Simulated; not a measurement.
This is a band-structure calculation with the program on Ga3BSb4, ordered on the zincblende lattice with 8 atoms a cell; the level of theory is PBE. The geometry is the r2SCAN minimum.

```yaml
crystal:
  lattice:
    - [5.914814883, 0.0, 0.0]
    - [0.0, 5.914814883, 0.0]
    - [0.0, 0.0, 5.914814883]
  atoms:
    - { symbol: B, position: [0.0, 0.0, 0.0] }
    - { symbol: Sb, position: [0.2310847495, 0.2310847495, 0.2310847495] }
    - { symbol: Ga, position: [0.5, 0.5, 0.0] }
    - { symbol: Sb, position: [0.7689152505, 0.7689152505, 0.2310847495] }
    - { symbol: Ga, position: [0.5, 0.0, 0.5] }
    - { symbol: Sb, position: [0.7689152505, 0.2310847495, 0.7689152505] }
    - { symbol: Ga, position: [0.0, 0.5, 0.5] }
    - { symbol: Sb, position: [0.2310847495, 0.7689152505, 0.7689152505] }
kpoints:
  mp_grid: { grid: [4, 4, 4] }
  band_path:
    path:
      - [[0.0, 0.0, 0.0], [-1.63088794834e-51, 0.5, -3.907334703825e-34], [0.5, 0.5, -7.075260651521e-34], [0.0, 0.0, 0.0], [0.5, 0.5, 0.5], [-1.63088794834e-51, 0.5, -3.907334703825e-34]]
      - [[0.5, 0.5, 0.5], [0.5, 0.5, -7.075260651521e-34]]
    npoints: 10
hamiltonian:
  xc: pbe
scf:
  occupations: { method: fermi_dirac, width: 0.02 }
  n_extra_bands: 6
output:
  forces: true
  stress: true
  eigenvalues: true
```

In the abridged output below, numbers in square brackets stand for lines, or ends of lines, that were taken out.
```
[1]
Functional definition: PBE
Crystal: 8 atoms, lattice volume = 206.930 Å³
Basis set: ecut = 420 eV, 3959 PW (Γ)
[2]
preconditioner: auto → Resta (q_TF=auto, 2.425 Å⁻¹)  ε∞=3.8  [σ=0.020 eV  ℏωp=20.3 eV]
SCF 1 converged in 7 iterations: F = -37442.362085 eV  dr2 = 3.92e-8
Free energy (F): -37442.362085 eV
Internal energy: -37442.361114 eV  (E = F + TS)
E sigma→0 (E₀):  -37442.361599 eV
Entropy (-TS):   -0.000970 eV (-0.121 meV/atom)
Fermi energy:    8.431330 eV
--- Forces (eV/Å), atoms counted from 1 ---
[3]
--- Stress (GPa, compression-positive) ---
        1.802943       0.000000       0.000000
        0.000000       1.802943       0.000000
        0.000000       0.000000       1.802943
  P = ⅓ Tr σ = 1.8029 GPa (18.029 kbar)
```

**Question.** What stood in the gaps? They hold the forces, the symmetry found, the band count.

**Answer.**
```
[1]
scf.n_extra_bands = 6 over 51 filled bands (N_el = 102.0): the run solves 57 bands
[2]
Symmetry: 24 space group operations
Space group: P-43m (ITA 215)
[3]
  atom   1  B       0.00000      0.00000      0.00000
  atom   2  Sb    -0.09516    -0.09516    -0.09516
  atom   3  Ga      0.00000      0.00000      0.00000
  atom   4  Sb      0.09516      0.09516    -0.09516
  atom   5  Ga      0.00000      0.00000      0.00000
  atom   6  Sb      0.09516    -0.09516      0.09516
  atom   7  Ga      0.00000      0.00000      0.00000
  atom   8  Sb    -0.09516      0.09516      0.09516
```

With PBE the valence top lies at Γ and the conduction bottom at R, 0.06 eV higher; the smallest vertical gap, at Γ, is 0.16 eV. (With 0.02 eV of smearing so small a gap leaves both edges partly filled, and it could close between the points sampled.) Edges are sought over the mesh and the listed points. The mean pressure at these positions is +1.80 GPa, compression counted positive. The largest force is 0.16 eV/Å.

Command: `dft run input.yaml --threads 4 --pin off --max-ram 6451MiB --backend cpu --events-out ev --progress --plain --runs-dir out`.

**Question.** It took 15 s on 4 threads of Arm Neoverse V1, with other jobs on the host. What peak of host memory did it reach?

**Answer.** About 0.8 GiB.

(Calculated; spin-unpolarised; the phase may be known or hypothetical.)

No spin-orbit coupling is included; it can move band edges with weight on the heavy atoms by tenths of an eV.
